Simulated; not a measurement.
Level of theory: DFT PBE, scalar-relativistic, plane waves, PAW. Cutoff 420 eV, Γ-centred meshes of about 0.25 Å⁻¹ or finer for metals and 0.3 Å⁻¹ for insulators (2π included), Gaussian smearing. No spin polarisation.

These are static total energies at zero pressure.

Two forms of Al2As5 were relaxed alike.

A.

```yaml
crystal:
  lattice:
    - [4.38822, -3.86106, 0.00000]
    - [4.38822, 3.86106, 0.00000]
    - [-1.13524, 0.00000, 5.00895]
  atoms:
    - { symbol: Al, position: [0.22252, 0.22252, 0.41185] }
    - { symbol: Al, position: [0.77748, 0.77748, 0.58815] }
    - { symbol: As, position: [0.00000, 0.00000, 0.00000] }
    - { symbol: As, position: [0.88271, 0.35018, 0.68361] }
    - { symbol: As, position: [0.64982, 0.11729, 0.31639] }
    - { symbol: As, position: [0.11729, 0.64982, 0.31639] }
    - { symbol: As, position: [0.35018, 0.88271, 0.68361] }
```

B.

```yaml
crystal:
  lattice:
    - [1.90089, 1.09748, 11.03533]
    - [-1.90089, 1.09748, 11.03533]
    - [0.00000, -2.19496, 11.03533]
  atoms:
    - { symbol: Al, position: [0.07264, 0.07264, 0.07264] }
    - { symbol: Al, position: [0.92736, 0.92736, 0.92736] }
    - { symbol: As, position: [0.21628, 0.21628, 0.21628] }
    - { symbol: As, position: [0.78372, 0.78372, 0.78372] }
    - { symbol: As, position: [0.35829, 0.35829, 0.35829] }
    - { symbol: As, position: [0.64171, 0.64171, 0.64171] }
    - { symbol: As, position: [0.50000, 0.50000, 0.50000] }
```

Question: Which would you expect to be lower, and how large is the difference?

Answer: A is lower, by 18 meV/atom. A has space group C2/m (No. 12), 24.2 Å³/atom and no gap on its mesh; B has space group R-3m (No. 166), 19.7 Å³/atom and no gap. Counting As atoms around Al (those within 1.25 times the shortest such distance or 1.15 times the sum of covalent radii), A has Al 5 and B has Al 6. A holds As–As pairs (shortest 2.46 Å); in B the shortest As–As distance is 2.74 Å, near bonding range too. The lower one is the more open, so pressure narrows the difference. Both come from trial cells of a structure search, whose lowest cell (P3m1, 23.1 Å³/atom) lies 185 meV/atom below the lower of the two.

The k mesh leaves some 4 meV/atom of noise in the energy of each metallic cell. In C2/m, R-3m an odd number of electrons in the primitive cell allows no gap without spin; a larger cell or a magnetic state could open one. Cells relaxed within their symmetry can be saddle points. Some types were kept out of the candidates beforehand, so the set may lack a known form.

The ordering probably reflects how arsenic uses its p electrons. In A, the shortest As–As contact, 2.46 Å, is a normal single bond, so part of the arsenic is paired into dumbbells with localised two-centre bonds. B is close to a simple cubic stacking with Al and As ordered in layers, akin to arsenic under pressure. Its shortest As–As contact, 2.74 Å, is clearly stretched, which suggests p bonding spread over more neighbours than there are electron pairs to serve them. Such an arrangement packs well but typically gains energy by distorting into short and long contacts.

Openness alone does not set the energy, since the P3m1 cell is denser than A yet far lower. With that cell 185 meV/atom below A, the 18 meV/atom preference ranks two unfavourable arrangements and does not identify a ground state. Dispersion, which PBE largely misses, would probably favour the denser B and could matter for a difference this small.

Time and hardware: 3 of the runs behind this (PBE cell relaxation; inputs of 7 to 14 atoms) took 4.4 to 17 min of wall time each, on one thread of Intel Xeon at 2.7 GHz. Launch command: `dft run input.yaml --threads 1 --pin off --max-ram 2560MiB --backend cpu --events-out ev --progress --plain --runs-dir out`. The hosts were shared with other jobs. The program was a development build.
